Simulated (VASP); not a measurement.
Sr2Ti3O8, 13 atoms in the cell. The cell holds a slab with vacuum, 13 atoms: a = 3.913 Å, b = 3.913 Å, c = 27.506 Å, α = 90.00°, β = 90.00°, γ = 90.00°. The cell was built by a generator and needn't be a form met in nature.

```yaml
Program: VASP 6.6.1
Task: work function
Functional: PBE
Dispersion: D3(BJ)
Potentials_or_basis: VASP PAW PBE potentials, release 64 (Ti_sv, O, Sr_sv)
Cutoff: 520 eV
k_mesh: 9 × 9 × 1
Occupations: gaussian, width 0.05 eV
Spin: no spin polarisation
Dipole_correction: yes
Further_INCAR_settings: ALGO = Normal; EDIFF = 1e-06
```

Potentials or basis: VASP PAW PBE potentials, release 64 (Ti_sv, O, Sr_sv).

The run is started by

```console
$ cat potpaw_PBE.64/Ti_sv/POTCAR potpaw_PBE.64/O/POTCAR potpaw_PBE.64/Sr_sv/POTCAR > POTCAR
$ mpirun -np 4 vasp_std > vasp.out
```

Hardware: 4 MPI ranks on Intel(R) Xeon(R) 6975P-C (Granite Rapids), with other jobs on the host.

Estimate the wall time of this run.

It took 3.3 min on 4 MPI ranks on Intel(R) Xeon(R) 6975P-C (Granite Rapids), with other jobs on the host, peak memory 0.64 GiB a rank. Counts: scf iterations 29, k points 15.
